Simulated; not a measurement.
# Calculated gradients around a point defect for PbS with Sc replacing Pb

Defect: Sc replacing Pb, cell charge +1, 54 atoms; a supercell of PbS (rock salt type, Fm-3m) built from an entry of the Crystallography Open Database (COD), with the ions relaxed around the defect (PBE).

```cif
data_ScPb26S27
_symmetry_space_group_name_H-M 'Fm-3m'
_symmetry_Int_Tables_number 225
_cell_length_a 17.7945
_cell_length_b 17.7945
_cell_length_c 17.7945
_cell_angle_alpha 90.000
_cell_angle_beta 90.000
_cell_angle_gamma 90.000
loop_
_atom_site_label
_atom_site_type_symbol
_atom_site_symmetry_multiplicity
_atom_site_Wyckoff_symbol
_atom_site_fract_x
_atom_site_fract_y
_atom_site_fract_z
Sc Sc 4 a 0.0000 0.0000 0.0000
Pb2 Pb 48 h 0.1659 0.1659 0.0000
Pb5 Pb 32 f 0.3331 0.1669 0.1669
Pb15 Pb 24 e 0.5000 0.5000 0.3322
S28 S 32 f 0.1663 0.1663 0.1663
S30 S 24 e 0.5000 0.5000 0.1499
S32 S 48 i 0.5000 0.3341 0.3341
S41 S 4 b 0.5000 0.5000 0.5000
```

One atom of each set is listed; the run and its k-mesh use a cell of 54 atoms with edges of 12.58, 12.58, 12.58 Å.

All values are calculated (DFT, r2SCAN, plane waves and PAW, scalar-relativistic, 500 eV cutoff, Γ-centred 2×2×2 k-points, Fermi–Dirac smearing 0.01 eV, cell charge +1), not measured.

C_Q = eQV_zz/h, which is 24.18 MHz for Q = 1 b and V_zz = 10²¹ V/m²; η = (V_xx − V_yy)/V_zz.

Moments used: Q(45Sc) = -220.0 mb; Q(33S) = -69.40 mb. A dash for C_Q marks nuclei without such a moment.

Problem. List the sites by distance from the defect with their parameters.

Solution. The run is not spin-polarised.

```tsv
site	atoms alike	distance (Å)	to the next image (Å)	V_zz (10²¹ V/m²)	η	C_Q (MHz)
Sc	1	0.00	12.58	0.00	–	0
S30	6	2.67	10.86	-2.05	0.00	3.44
Pb2	12	4.17	8.41	-3.35	0.60	–
S28	8	5.12	8.90	0.086	0.00	-0.144
Pb15	6	5.91	9.38	15.70	0.00	–
S32	12	6.64	6.64	-0.47	0.57	0.785
Pb5	8	7.26	7.26	-0.14	0.00	–
S41	1	8.90	8.90	0.00	–	0
```

In the pure host every site is cubic and has no gradient, so all of these come from the defect and its images.

The impurity has 6 S at 2.67 Å.

The defect repeats with the cell of 54 atoms, so it feels its images. S32, Pb5 and S41 lie about as near to a second image as to the first, so V_zz and η there (zeros too) aren't those beside a lone defect. The relaxation keeps the site symmetry m-3m of the start, so the impurity can't leave its site; a start off the site could end lower. A uniform background compensates the cell's charge. Spin–orbit coupling is left out, which by the program's warning shifts gradients at and beside heavy atoms such as Pb by some per cent, and by up to a factor of two. With a gap of 0.8 eV on this mesh, small gradients can still move by 0.1 × 10²¹ V/m² or more as the k-mesh gets denser.

The run took 1.9 min of wall time (6.8 min of CPU time) and 6.2 GiB at its peak, on 4 threads of Intel Xeon Platinum 8259CL CPU @ 2.50GHz (Skylake/Cascade Lake) (x86_64; 16 cores open to the job, memory cap 8.0 GiB, no GPU), a shared host with a load of 0.4 a core.
